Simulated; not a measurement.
# MoIr: one candidate structure

Aim: relax MoIr from this start, nickel arsenide type (P6_3/mmc, No. 194), and see where it ends.

Computed with an electronic-structure code (DFT PBE, scalar-relativistic, plane waves, PAW, unless a step's input says otherwise).

### 1 Starting point

It takes space group P6_3/mmc (No. 194, hexagonal). The conventional cell has a = 3.606 Å, b = 3.606 Å, c = 5.151 Å, α = 90.00°, β = 90.00°, γ = 120.00°. Mo (site symmetry -3m) has 6 Ir at 2.45 Å and 2 Mo at 2.58 Å as nearest neighbours. Ir (site symmetry -6m2) is surrounded by 6 Mo at 2.45 Å.

Coordinates:

```cif
data_structure
_symmetry_space_group_name_H-M 'P 1'
_symmetry_Int_Tables_number 1
_cell_length_a 3.6060
_cell_length_b 3.6060
_cell_length_c 5.1514
_cell_angle_alpha 90.000
_cell_angle_beta 90.000
_cell_angle_gamma 120.000
_cell_volume 58.01
loop_
_atom_site_label
_atom_site_type_symbol
_atom_site_fract_x
_atom_site_fract_y
_atom_site_fract_z
_atom_site_occupancy
Mo1 Mo 0.00000 0.00000 0.00000 1
Mo2 Mo 0.00000 0.00000 0.50000 1
Ir1 Ir 0.33333 0.66667 0.25000 1
Ir2 Ir 0.66667 0.33333 0.75000 1
```

### 2 A first look at the start

Input file input.yaml:

```yaml
crystal:
  lattice:
    - [3.6060023221, 0.0, 0.0]
    - [-1.8030011611, 3.122889617, 0.0]
    - [0.0, 0.0, 5.1514323208]
  atoms:
    - { symbol: Mo, position: [0.0, 0.0, 0.0] }
    - { symbol: Mo, position: [0.0, 0.0, 0.5] }
    - { symbol: Ir, position: [0.3333333333, 0.6666666667, 0.25] }
    - { symbol: Ir, position: [0.6666666667, 0.3333333333, 0.75] }
basis:
  ecutwfc: 420
kpoints:
  mp_grid: { grid: [6, 6, 4] }
hamiltonian:
  xc: pbe
scf:
  occupations: { method: gaussian, width: 0.1 }
  lower_state_search: "off"
output:
  forces: true
  stress: true
  eigenvalues: true
```

The run is started by

```bash
$ dft run input.yaml --threads 1 --pin off --max-ram 2560MiB --backend cpu --events-out ev --progress --plain --runs-dir out
```

Log (excerpt; [...] marks lines left out):

```text
Warning: RAYON_NUM_THREADS=1 ignored (pool sized by the plan → 1); use --threads N
[...]
Pseudopotentials: kind: paw
Pseudopotential: Mo, paw, valence charge 14, recommended cutoff 420 eV (normal), Mo.paw
Pseudopotential: Ir, paw, valence charge 17, recommended cutoff 420 eV (normal), Ir.paw
Functional definition: PBE
[...]
Crystal: 4 atoms, lattice volume = 58.011 Å³
Basis set: ecut = 420 eV, 1133 PW (Γ), exchange–correlation on 50×50×72 points (8 copies of the dense FFT grid, shifted against one another)
Bands: 38, of which v1, the nominal top of the filled ones, is band 31 counted from 1 (30 counted from 0)
Symmetry: 24 space group operations
Space group: P63/mmc (ITA 194), of the structure as read, at distance tolerance 3.9e-5 Å
[...]
SCF converged after 6 iterations
Free energy (F): -33778.064623 eV
[...]
E sigma→0 (E₀):  -33778.055326 eV
Entropy (-TS):   -0.018594 eV (-4.648 meV/atom)
Fermi energy:    24.013470 eV
[...]
--- Forces (eV/Å), atoms counted from 1 ---
  atom   1  Mo     0.00000000    -0.00000000    -0.00000000
  atom   2  Mo     0.00000000    -0.00000000     0.00000000
  atom   3  Ir     0.00000000     0.00000000     0.00000000
  atom   4  Ir    -0.00000000    -0.00000000     0.00000000
[...]
--- Stress (GPa, compression-positive) ---
       68.799886      -0.000000       0.000000
       -0.000000      68.799886       0.000000
        0.000000       0.000000      66.646633
  P = ⅓ Tr σ = 68.0821 GPa (680.821 kbar)
--- Band table (eV; the first three rows and the last of 21) ---
[...]
```

Wall time 3.4 s (1 thread of Intel Xeon Platinum 8259CL at 2.50GHz (Skylake/Cascade Lake), shared host); peak memory 0.4 GiB.

Read-out: pressure 68.1 GPa, largest force 0.00 eV/Å, gap on this mesh none (metal). With stress or forces this large, a rough relaxation on a coarse mesh goes ahead of the careful one.

[end of part 1 of 3]
